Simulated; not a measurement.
# Structure optimisation: iron, A15

All numbers below come from DFT, revPBE, plane waves (420 eV) with PAW, scalar-relativistic. The PAW files were generated under PBE, with cores re-solved for the functional.

k-point mesh 6×6×6, Fermi-Dirac smearing 0.05 eV, starting moments 2.50 ×8 μB. Cell and atoms relax.

Starting structure:

```
CELL_PARAMETERS angstrom
4.55029 0.00000 0.00000
0.00000 4.55029 0.00000
0.00000 0.00000 4.55029
ATOMIC_POSITIONS crystal
Fe 0.00000 0.00000 0.00000
Fe 0.50000 0.50000 0.50000
Fe 0.25000 0.00000 0.50000
Fe 0.75000 0.00000 0.50000
Fe 0.50000 0.25000 0.00000
Fe 0.50000 0.75000 0.00000
Fe 0.00000 0.50000 0.25000
Fe 0.00000 0.50000 0.75000
```

Task: The pressure at the start is 1.4 GPa. By how much does the volume change?

Result: From 11.78 to 12.05 Å³ per atom, 2.4 %. The final cell has a = 4.586 Å.

Task: How much energy does the relaxation gain?

Result: 1.0 meV per atom.

Task: Which magnetic state does it end in?

Result: ferromagnetic, net 2.41 μB per atom; moments 2.49 ×2, 2.44 ×6 μB.

The revPBE relaxation behind this (8 atoms in its input) needed 87 s on 4 threads of Arm Neoverse N1, with a peak memory of 0.67 GiB. Launch command: `dft run input.yaml --threads 4 --pin off --max-ram 8192MiB --backend cpu --events-out ev --progress --plain --runs-dir out`. The host was shared, and the program was a development build.
